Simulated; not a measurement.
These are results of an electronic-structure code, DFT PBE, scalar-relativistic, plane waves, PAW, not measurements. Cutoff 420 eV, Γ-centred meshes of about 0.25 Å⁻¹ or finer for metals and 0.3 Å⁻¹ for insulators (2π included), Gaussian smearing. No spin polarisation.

Relaxed structures of Si₅N, with energies over the first row. Coordination counts Si atoms around N (those within 1.25 times the shortest such distance or 1.15 times the sum of covalent radii; a plus sign parts nearer from farther groups).

```json
{"#": "1", "form": "P3m1", "sites": "Si 1b, 1b, 1c, 1c, 1a; N 1a", "V (Å³/atom)": "17.1", "coordination": "N 1+3", "ΔE (meV/atom)": "0"}
{"#": "2", "form": "Cm", "sites": "Si 2a, 2a, 2a, 2a, 2a; N 2a", "V (Å³/atom)": "14.9", "coordination": "N 3", "ΔE (meV/atom)": "26"}
```

A further structure, relaxed alike:

```cif
data_structure
_symmetry_space_group_name_H-M 'Cm'
_symmetry_Int_Tables_number 8
_cell_length_a 7.2474
_cell_length_b 6.1946
_cell_length_c 4.4774
_cell_angle_alpha 90.000
_cell_angle_beta 94.138
_cell_angle_gamma 90.000
_cell_volume 200.49
loop_
_atom_site_label
_atom_site_type_symbol
_atom_site_symmetry_multiplicity
_atom_site_Wyckoff_symbol
_atom_site_fract_x
_atom_site_fract_y
_atom_site_fract_z
_atom_site_occupancy
Si1 Si 4 b 0.71158 0.25875 0.07004 1
Si2 Si 4 b 0.47279 0.31085 0.39485 1
Si3 Si 2 a 0.50858 0.00000 0.75002 1
N1 N 2 a 0.28361 0.00000 0.89655 1
```

Problem. Where does it fall in the ranking, and at what energy?

Solution. It is the lowest, 72 meV/atom below row 1, with space group Cm (No. 8) and 16.7 Å³/atom. Counting Si atoms around N, this cell has N 3 and row 1 has N 1+3. This cell holds Si–Si bonds in all directions (shortest 2.34 Å); row 1 holds Si–Si nets (shortest 2.31 Å). Si on a site of symmetry 1 is surrounded by 1 N at 1.78 Å, 2 Si at 2.34–2.36 Å and 1 Si at 2.55 Å; Si on a second site of symmetry 1 is surrounded by 4 Si at 2.34–2.50 Å; around Si on a site of symmetry m lie 1 N at 1.80 Å and 4 Si at 2.50–2.55 Å; N is surrounded by 3 Si at 1.78–1.80 Å.

Even the lowest cell shown lies +0.12 eV/atom against the elements' standard structures at this level. The k mesh leaves some 4 meV/atom of noise in the energy of each metallic cell. Trial moments fell under 0.15 μB along the way in Cm and P3m1; another start might hold them. With atoms moved at random, row 1 (by 22 meV/atom) and row 2 (by 233 meV/atom) fell into a lower structure. The further cell had no clear such test and can be a saddle point. Some candidate types were left out of the draw beforehand, so a known form may be missing.

Wall time of the runs with 6 atoms in the input, where recorded: PBE single point (6 runs), 4.6 to 17 s each; PBE cell relaxation (3 runs), 27 s to 4.6 min each. They ran on one thread of AMD EPYC 9R45 (Zen 5). Launch command: `dft run input.yaml --threads 1 --pin off --max-ram 2560MiB --backend cpu --events-out ev --progress --plain --runs-dir out`. The times give a sense of scale, and aren't a controlled comparison. The hosts were shared with other jobs. The program was a development build.
